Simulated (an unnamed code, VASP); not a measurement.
# Si3N4 in VASP and in the unnamed code

```
CELL_PARAMETERS angstrom
7.76600 0.00000 0.00000
-3.88300 6.72555 0.00000
0.00000 0.00000 5.62970
ATOMIC_POSITIONS crystal
Si 0.08235 0.51185 0.67887
Si 0.48815 0.57051 0.67887
Si 0.42949 0.91765 0.67887
Si 0.51185 0.08235 0.17887
Si 0.57051 0.48815 0.17887
Si 0.91765 0.42949 0.17887
Si 0.25361 0.16774 0.47187
Si 0.83226 0.08587 0.47187
Si 0.91413 0.74639 0.47187
Si 0.16774 0.25361 0.97187
Si 0.08587 0.83226 0.97187
Si 0.74639 0.91413 0.97187
N 0.00000 0.00000 0.47308
N 0.00000 0.00000 0.97308
N 0.33333 0.66667 0.62083
N 0.66667 0.33333 0.12083
N 0.65592 0.61006 0.45191
N 0.38994 0.04586 0.45191
N 0.95414 0.34408 0.45191
N 0.61006 0.65592 0.95191
N 0.04586 0.38994 0.95191
N 0.34408 0.95414 0.95191
N 0.31615 0.31867 0.71878
N 0.68133 0.99748 0.71878
N 0.00252 0.68385 0.71878
N 0.31867 0.31615 0.21878
N 0.99748 0.68133 0.21878
N 0.68385 0.00252 0.21878
```

Alike in both runs: task electric field gradients; functional PBE; k mesh 4 × 4 × 5; occupations fermi-dirac, width 0.02 eV; no spin polarisation.

|  | VASP | unnamed code |
| --- | --- | --- |
| version | VASP 6.6.1 | unnamed code |
| potentials or method | VASP PAW PBE potentials, release 64 (Si, N) | plane-wave PAW, scalar-relativistic |
| plane-wave cutoff (eV) | 520 | 420 |
| valence electrons in the cell | 128 | 128 |

VASP gave:

* gap on the k mesh at the Fermi level (eV): 4.69
* pressure (GPa): 3.7
* largest component of the traceless stress (GPa): 0.03
* rms of the force components (eV/Å): 0.011
* Vzz of the field gradient on the site that differs most (V/Å²): -52.7

Task: What did the unnamed code give for the same quantities?

Result: gap on the k mesh at the Fermi level (eV): 4.69; pressure (GPa): 4.0; largest component of the traceless stress (GPa): 0.06; rms of the force components (eV/Å): 0.009; Vzz of the field gradient on the site that differs most (V/Å²): -57.5.

Atom by atom the forces differ by 0.004 eV/Å (rms over components).

Caveats: an odd mesh through Γ misses points on the zone boundary, where band edges often lie. A hybrid or GW would open this gap; PBE tends to underestimate it.

Run times:

|  | VASP | unnamed code |
| --- | --- | --- |
| wall time | not given | 67 s |
| run on | 1 core | 1 thread |
| processor | Intel Xeon 6975P-C (Granite Rapids) | Arm Neoverse V1 |
| launch command | `mpirun -np 1 vasp_std > vasp.out` | `dft run input.yaml --threads 1 --pin off --max-ram 2560MiB --backend cpu --events-out ev --progress --plain --runs-dir out` |

Each run was timed once on a host shared with other jobs, which can slow it. A run may also have computed things that aren't shown. The unnamed code was a development build. These times show the scale of the cost.
